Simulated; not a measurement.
# Which functional gives which lattice for BaThO3?

Starting cell:

```yaml
crystal:
  lattice:
    - [4.48000, 0.00000, 0.00000]
    - [0.00000, 4.48000, 0.00000]
    - [0.00000, 0.00000, 4.48000]
  atoms:
    - { symbol: Ba, position: [0.00000, 0.00000, 0.00000] }
    - { symbol: Th, position: [0.50000, 0.50000, 0.50000] }
    - { symbol: O, position: [0.00000, 0.50000, 0.50000] }
    - { symbol: O, position: [0.50000, 0.50000, 0.00000] }
    - { symbol: O, position: [0.50000, 0.00000, 0.50000] }
```

Plane waves and PAW, scalar-relativistic (no spin–orbit coupling), 6×6×6 k-mesh. No spin polarisation. In the setting of the table the starting cell (space group Pm-3m) has 4.480 × 4.480 × 4.480 Å. Each functional was followed to zero pressure by scaling the cell, shape and atoms held, then fitted over four more volumes within ±4 % of it. The measured volume is 17.98 Å³/atom.

(1) What cell, stiffness and gap does each give?

Results:

(1) 
| functional | V0 (Å³/atom) | against the measured volume (%) | cell | B0 (GPa) | B′ from the pressures | gap on the mesh | cutoff (eV) |
| --- | --- | --- | --- | --- | --- | --- | --- |
| r2SCAN + D3(BJ)-ATM | 19.03 | +5.8 | 4.566 × 4.566 × 4.566 Å | 121 | 4.1 | 3.66 eV | 500 |
| PBE + D3(BJ) | 19.07 | +6.0 | 4.569 × 4.569 × 4.569 Å | 115 | 4.1 | 3.22 eV | 420 |
| RPBE + D4 | 19.27 | +7.2 | 4.585 × 4.585 × 4.585 Å | 110 | 4.1 | 3.40 eV | 420 |

The volumes span 1.3 %, from r2SCAN + D3(BJ)-ATM to RPBE + D4, and the stiffness falls as the cell grows.

Caveats: gaps at these levels are rough, and mostly too small; pairwise dispersion coefficients are little tested past Rn; the cell was built from a structure type's sites at the measured volume.

Points behind the fit for RPBE + D4:

| V (Å³/atom) | E − Emin (meV/atom) | P (GPa) |
| --- | --- | --- |
| 18.507 | 11.20 | 4.86 |
| 18.892 | 2.66 | 2.29 |
| 19.278 | 0.00 | -0.03 |
| 19.663 | 2.58 | -2.13 |
| 20.049 | 10.01 | -4.02 |

All three treatments overshoot the measured volume by a similar margin, far more than they differ among themselves, which suggests a shared structural cause. Ba is small for the cage left by large Th(IV), so a perovskite of this composition favours tilted octahedra. Tilting bends the Th–O–Th links and shrinks the cell while largely keeping the Th–O bond length, whereas the cubic cell holds those links straight and can contract only by compressing the bonds. The excess is therefore probably due in large part to the suppressed tilts, and the closeness to experiment is no clean ranking of the functionals.

Stiffness falls with volume in every row, as expected for weaker short-range repulsion in a looser lattice, but r2SCAN and PBE differ in stiffness at almost equal volume, so cell size isn't the whole explanation. The gap doesn't follow volume: the smallest cell has the widest gap. A sizeable gap fits formally empty Th 6d and 5f shells above a filled O 2p band. Whether the cubic form is a local minimum remains untested.

Cost: 18 of the runs behind this (inputs of 5 atoms) needed 0.68 to 1.8 s of wall time each (median 0.81 s), on 8 threads of Arm Neoverse V1. Launch command: `dft run input.yaml --threads 8 --pin off --max-ram 12288MiB --backend cpu --events-out ev --progress --plain --runs-dir out`. The hosts were shared with other jobs. The program was a development build.
